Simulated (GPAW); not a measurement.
Te2Os in GPAW: the effect of functional

Te2Os:

```
Os Te
1.0
     0.00000    3.35547    3.35547
     3.35547    0.00000    3.35547
     3.35547    3.35547    0.00000
Os Te
1 2
Direct
  0.00000 0.00000 0.00000
  0.25000 0.25000 0.25000
  0.75000 0.75000 0.75000
```

The cell comes from a database or a generator and needn't be the stable form of this composition.

Alike in all runs:

* Program: GPAW 26.7.0
* Task: band structure
* Cutoff: 600 eV
* Basis: pw
* k mesh: 7 × 7 × 7
* Occupations: fermi-dirac, width 0.05 eV
* Spin: no spin polarisation

| functional | potentials or basis | pressure (GPa) |
| --- | --- | --- |
| LDA | the program's PAW data sets (release 1.2.1) made for this functional | -14.5 |
| PBEsol | PAW data sets generated in the run's folder for this functional | -12.6 |
| RPBE | the program's PAW data sets (release 1.2.1) made for this functional | -6.6 |
| revPBE | the program's PAW data sets (release 1.2.1) made for this functional | ? |
| BLYP | PAW data sets generated in the run's folder for this functional | -1.9 |
| r2SCAN | GPAW PAW data sets (gpaw-data 1.2.1) | -9.7 |

**Question.** What does the run with functional revPBE give?

**Answer.** Pressure -7.2 GPa.

Caveats: the PAW data sets were made with another functional, which shifts forces and pressure a little (some runs).

Runs at the PBE level aren't shown here.

Wall time of the runs with 3 atoms in the input: RPBE band structure, 51 s; revPBE band structure, 51 s; LDA band structure, 52 s; PBEsol band structure, 54 s; BLYP band structure, 61 s; r2SCAN band structure, 2.6 min. They ran on one thread of Intel Xeon 6975P-C (Granite Rapids). The times give a sense of scale, and aren't a controlled comparison. The hosts were shared, so the times are rough.
